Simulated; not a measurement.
Steps from a short run of molecular dynamics on a 2×2×1 supercell (16 atoms) of AlGaAs2 (ordering on rocksalt), relaxed with r2SCAN; forces from r2SCAN, 2×2×4 mesh, Fermi-Dirac smearing of 0.069 eV, a Langevin thermostat at fixed volume, set at 800 K. Computed, non-magnetic; the trajectory is short and the cell small, so nothing here is a converged average. The structure comes from a prototype and may be hypothetical.

Cell vectors in Å:
```
7.4935 0.0000 0.0000
0.0000 7.4935 0.0000
0.0000 0.0000 5.3000
```

Q: At 4 fs the positions in Å are
```
Al  -0.030  -0.039   0.018
As   0.000  -0.003   2.660
Ga   1.880   1.871   2.637
As   1.866   1.884   0.001
Al   0.002   3.771   0.005
As   0.013   3.747   2.640
Ga   1.882   5.615   2.633
As   1.869   5.626   0.023
Al   3.740   0.011   0.001
As   3.746  -0.015   2.655
Ga   5.623   1.911   2.656
As   5.610   1.870   0.002
Al   3.772   3.748  -0.016
As   3.740   3.753   2.636
Ga   5.616   5.616   2.650
As   5.635   5.598   0.001
```
What are the forces, and how far does the free energy (smearing included) lie above that of step 0, with the atoms on their sites?

A: 0.7 meV an atom; forces in eV/Å:
```
Al   0.080   0.139  -0.040
As  -0.001   0.020   0.012
Ga  -0.016  -0.040   0.019
As  -0.039   0.006  -0.038
Al   0.036  -0.110  -0.031
As   0.027   0.034   0.052
Ga  -0.032   0.030   0.046
As   0.098   0.071  -0.081
Al  -0.003  -0.009  -0.003
As  -0.004   0.011   0.006
Ga   0.014  -0.097   0.013
As   0.022  -0.085   0.013
Al  -0.108  -0.020   0.015
As  -0.001   0.004   0.038
Ga   0.012   0.029   0.008
As  -0.085   0.017  -0.030
```

Q: At 12 fs the positions in Å are
```
Al  -0.077  -0.117   0.046
As   0.002  -0.020   2.674
Ga   1.887   1.870   2.606
As   1.860   1.902   0.005
Al   0.008   3.799  -0.001
As   0.042   3.746   2.624
Ga   1.901   5.609   2.593
As   1.864   5.638   0.068
Al   3.730   0.049  -0.006
As   3.732  -0.034   2.667
Ga   5.622   1.990   2.661
As   5.596   1.863   0.018
Al   3.825   3.773  -0.039
As   3.733   3.761   2.604
Ga   5.599   5.607   2.640
As   5.660   5.558   0.001
```
What are the forces, and how far does the free energy (smearing included) lie above that of step 0, with the atoms on their sites?

A: 6.4 meV an atom; forces in eV/Å:
```
Al   0.220   0.428  -0.117
As  -0.035   0.061   0.064
Ga  -0.049  -0.125   0.067
As  -0.054   0.053  -0.139
Al   0.155  -0.282  -0.057
As   0.079   0.083   0.135
Ga  -0.099   0.083   0.188
As   0.255   0.153  -0.307
Al  -0.059  -0.043   0.005
As  -0.058   0.058   0.021
Ga   0.069  -0.301   0.060
As   0.113  -0.226  -0.016
Al  -0.349  -0.134   0.009
As  -0.003   0.031   0.150
Ga   0.073   0.101   0.032
As  -0.257   0.060  -0.096
```

Q: At 16 fs the positions in Å are
```
Al  -0.097  -0.156   0.057
As   0.006  -0.030   2.677
Ga   1.889   1.872   2.587
As   1.859   1.908   0.010
Al   0.012   3.813  -0.007
As   0.057   3.742   2.615
Ga   1.910   5.608   2.578
As   1.861   5.644   0.089
Al   3.732   0.077  -0.008
As   3.725  -0.045   2.671
Ga   5.623   2.028   2.664
As   5.592   1.864   0.031
Al   3.850   3.790  -0.047
As   3.725   3.762   2.588
Ga   5.583   5.604   2.632
As   5.675   5.543   0.000
```
What are the forces, and how far does the free energy (smearing included) lie above that of step 0, with the atoms on their sites?

A: 11.8 meV an atom; forces in eV/Å:
```
Al   0.307   0.605  -0.152
As  -0.056   0.088   0.101
Ga  -0.067  -0.177   0.107
As  -0.048   0.080  -0.212
Al   0.237  -0.375  -0.066
As   0.091   0.102   0.185
Ga  -0.134   0.112   0.288
As   0.342   0.166  -0.460
Al  -0.122  -0.081   0.001
As  -0.077   0.096   0.040
Ga   0.090  -0.403   0.088
As   0.181  -0.255  -0.054
Al  -0.476  -0.201  -0.007
As  -0.009   0.037   0.221
Ga   0.123   0.134   0.050
As  -0.380   0.072  -0.131
```

Q: At 28 fs the positions in Å are
```
Al  -0.130  -0.277   0.078
As   0.020  -0.051   2.676
Ga   1.890   1.878   2.535
As   1.871   1.909   0.017
Al   0.042   3.808  -0.027
As   0.084   3.734   2.609
Ga   1.933   5.610   2.546
As   1.848   5.648   0.158
Al   3.731   0.168   0.001
As   3.727  -0.067   2.709
Ga   5.657   2.121   2.694
As   5.572   1.857   0.044
Al   3.889   3.825  -0.050
As   3.715   3.770   2.560
Ga   5.535   5.589   2.581
As   5.714   5.513  -0.001
```
What are the forces, and how far does the free energy (smearing included) lie above that of step 0, with the atoms on their sites?

A: 33.9 meV an atom; forces in eV/Å:
```
Al   0.599   1.229  -0.233
As  -0.091   0.171   0.216
Ga  -0.095  -0.290   0.242
As  -0.112   0.184  -0.388
Al   0.301  -0.457  -0.051
As   0.136   0.185   0.287
Ga  -0.163   0.212   0.690
As   0.580   0.111  -1.038
Al  -0.283  -0.343  -0.008
As  -0.133   0.164   0.042
Ga   0.002  -0.657   0.097
As   0.466  -0.152  -0.050
Al  -0.682  -0.323  -0.081
As  -0.006  -0.017   0.393
Ga   0.294   0.242   0.142
As  -0.813  -0.257  -0.260
```

Q: At 32 fs the positions in Å are
```
Al  -0.140  -0.305   0.076
As   0.025  -0.057   2.678
Ga   1.885   1.870   2.529
As   1.890   1.905   0.020
Al   0.062   3.793  -0.033
As   0.091   3.739   2.613
Ga   1.940   5.609   2.540
As   1.837   5.647   0.180
Al   3.733   0.198   0.004
As   3.731  -0.071   2.723
Ga   5.677   2.149   2.713
As   5.565   1.849   0.040
Al   3.892   3.835  -0.056
As   3.714   3.772   2.560
Ga   5.516   5.586   2.563
As   5.722   5.502   0.007
```
What are the forces, and how far does the free energy (smearing included) lie above that of step 0, with the atoms on their sites?

A: 41.7 meV an atom; forces in eV/Å:
```
Al   0.673   1.394  -0.241
As  -0.098   0.207   0.237
Ga  -0.104  -0.288   0.266
As  -0.185   0.264  -0.410
Al   0.238  -0.411  -0.037
As   0.162   0.197   0.308
Ga  -0.145   0.252   0.837
As   0.648   0.090  -1.247
Al  -0.319  -0.508  -0.005
As  -0.156   0.152   0.032
Ga  -0.069  -0.724   0.074
As   0.618  -0.054  -0.012
Al  -0.713  -0.358  -0.075
As  -0.008  -0.050   0.404
Ga   0.362   0.272   0.172
As  -0.906  -0.437  -0.301
```

Q: At 36 fs the positions in Å are
```
Al  -0.140  -0.325   0.069
As   0.029  -0.063   2.681
Ga   1.877   1.862   2.526
As   1.910   1.897   0.021
Al   0.087   3.769  -0.041
As   0.098   3.740   2.616
Ga   1.944   5.610   2.533
As   1.822   5.645   0.196
Al   3.733   0.220   0.006
As   3.735  -0.076   2.731
Ga   5.700   2.171   2.732
As   5.562   1.838   0.037
Al   3.891   3.836  -0.061
As   3.715   3.775   2.565
Ga   5.497   5.582   2.544
As   5.729   5.490   0.013
```
What are the forces, and how far does the free energy (smearing included) lie above that of step 0, with the atoms on their sites?

A: 48.0 meV an atom; forces in eV/Å:
```
Al   0.653   1.490  -0.245
As  -0.113   0.244   0.246
Ga  -0.100  -0.282   0.276
As  -0.277   0.359  -0.414
Al   0.145  -0.333  -0.020
As   0.204   0.215   0.315
Ga  -0.111   0.276   0.962
As   0.731   0.044  -1.415
Al  -0.316  -0.686  -0.008
As  -0.177   0.134   0.031
Ga  -0.162  -0.783   0.053
As   0.758   0.040   0.021
Al  -0.712  -0.365  -0.063
As  -0.015  -0.079   0.396
Ga   0.420   0.300   0.194
As  -0.929  -0.575  -0.330
```

Timing: the r2SCAN dynamics run behind this (16 atoms in its input) took 5 min (wall time) on 4 threads of Arm Neoverse V2, with a peak memory of 1.9 GiB. The command was `dft run input.yaml --threads 4 --pin off --max-ram 3686MiB --backend cpu --events-out ev --progress --plain --runs-dir out`. The host was shared with other jobs. The program was a development build.
